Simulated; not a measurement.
# LiBe₂ polymorphs, one row open

Level of theory: DFT PBE, scalar-relativistic, plane waves, PAW. Settings: cutoff 420 eV, Γ-centred meshes spaced at most about 0.3 Å⁻¹, and about 0.25 Å⁻¹ or finer for metals (2π included), Gaussian smearing. No spin polarisation.

All energies are static (0 K, no zero-point motion). Rows are sorted by volume; energies count from the lowest form computed. Coordination counts all near atoms (those within 1.25 times the shortest distance at each site; a plus sign parts nearer from farther groups; a slash parts the counts of unlike sites).

| row | form | source | atoms | coordination | V (Å³/atom) | gap on mesh (eV) | ΔE (meV/atom) |
| --- | --- | --- | --- | --- | --- | --- | --- |
| 1 | P-3m1 | invented | 3 | Li 8+6, Be 14 | 9.4 | 0 | 38 |
| 2 | P-6m2 | invented | 3 | Li 5+6, Be 5+6/2+12 | 9.4 | 0 | ? |
| 3 | Cmcm | invented | 6 | Li 14, Be 14 | 9.5 | 0 | 51 |
| 4 | cubic Laves (C15) type, Fd-3m | invented | 6 | Li 16, Be 6+6 | 10.1 | 0 | 0 |
| 5 | I4/mmm | invented | 3 | Li 8, Be 2+4 | 13.3 | 0 | 708 |

The cell of row 2:

```cif
data_structure
_symmetry_space_group_name_H-M 'P-6m2'
_symmetry_Int_Tables_number 187
_cell_length_a 3.8557
_cell_length_b 3.8557
_cell_length_c 2.1875
_cell_angle_alpha 90.000
_cell_angle_beta 90.000
_cell_angle_gamma 120.000
_cell_volume 28.16
loop_
_atom_site_label
_atom_site_type_symbol
_atom_site_symmetry_multiplicity
_atom_site_Wyckoff_symbol
_atom_site_fract_x
_atom_site_fract_y
_atom_site_fract_z
_atom_site_occupancy
Li1 Li 1 f 0.66667 0.33333 0.50000 1
Be1 Be 1 a 0.00000 0.00000 0.00000 1
Be2 Be 1 d 0.33333 0.66667 0.50000 1
```

Task: Estimate the missing energy, and say where the row ranks.

Result: 49 meV/atom, which puts it above row 1 and level, within the accuracy, with row 3. Counting all near atoms, row 2 has Li 5+6, Be 5+6/2+12 and the lowest form (row 4) has Li 16, Be 6+6.

An observed structure of this formula, if there is one, may be missing.

The k mesh leaves some 4 meV/atom of noise in the energy of each metallic cell. Cells relaxed within their symmetry can be saddle points. Some candidate types were left out of the draw beforehand, so a known form may be missing.
